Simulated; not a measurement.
# Li3N: the cost of one run

Method: DFT PBEsol, scalar-relativistic, plane waves, PAW.

## 1. The starting structure

It takes space group P6/mmm (No. 191, hexagonal). Conventional cell: a = 3.677 Å, b = 3.677 Å, c = 3.880 Å, α = 90.00°, β = 90.00°, γ = 120.00°. Li (site symmetry 6/mmm) is surrounded by 2 N at 1.94 Å. Li (site symmetry -6m2) has 3 Li at 2.12 Å and 3 N at 2.12 Å as nearest neighbours. N (site symmetry 6/mmm) has 8 Li at 1.94 to 2.12 Å as nearest neighbours.

As a file:

```cif
data_structure
_symmetry_space_group_name_H-M 'P 1'
_symmetry_Int_Tables_number 1
_cell_length_a 3.6768
_cell_length_b 3.6768
_cell_length_c 3.8805
_cell_angle_alpha 90.000
_cell_angle_beta 90.000
_cell_angle_gamma 120.000
_cell_volume 45.43
loop_
_atom_site_label
_atom_site_type_symbol
_atom_site_fract_x
_atom_site_fract_y
_atom_site_fract_z
_atom_site_occupancy
Li1 Li 0.00000 0.00000 0.50000 1
Li2 Li 0.33333 0.66667 0.00000 1
Li3 Li 0.66667 0.33333 0.00000 1
N1 N 0.00000 0.00000 0.00000 1
```

The structure comes from the Crystallography Open Database.

## 2. Strain and moves within the space group

The change: strain xx, yy, zz, yz, xz, xy = -1.3, -1.3, -2.8, +0.0, +0.0, +0.0 %.

input.yaml reads:

```yaml
crystal:
  lattice:
    - [3.6277416214, 0.0, 0.0]
    - [-1.8138708107, 3.1417164025, 0.0]
    - [0.0, 0.0, 3.7704974802]
  atoms:
    - { symbol: Li, position: [0.0, 0.0, 0.5] }
    - { symbol: Li, position: [0.3333333333, 0.6666666667, 0.0] }
    - { symbol: Li, position: [0.6666666667, 0.3333333333, 0.0] }
    - { symbol: "N", position: [0.0, 0.0, 0.0] }
basis:
  ecutwfc: 420
kpoints:
  mp_grid: { grid: [12, 12, 8] }
hamiltonian:
  xc: pbesol
scf:
  occupations: { method: gaussian, width: 0.02 }
output:
  forces: true
  stress: true
  eigenvalues: true
  populations: true
```

Launch:

```sh
> dft run input.yaml --threads 1 --pin off --max-ram 3584MiB --backend cpu --events-out ev --progress --plain --runs-dir out
```

**Question.** How long does this run take on 1 thread of Arm Neoverse V2, shared host, and how much memory does it need?

About 2.9 s, with a peak of 0.32 GiB.
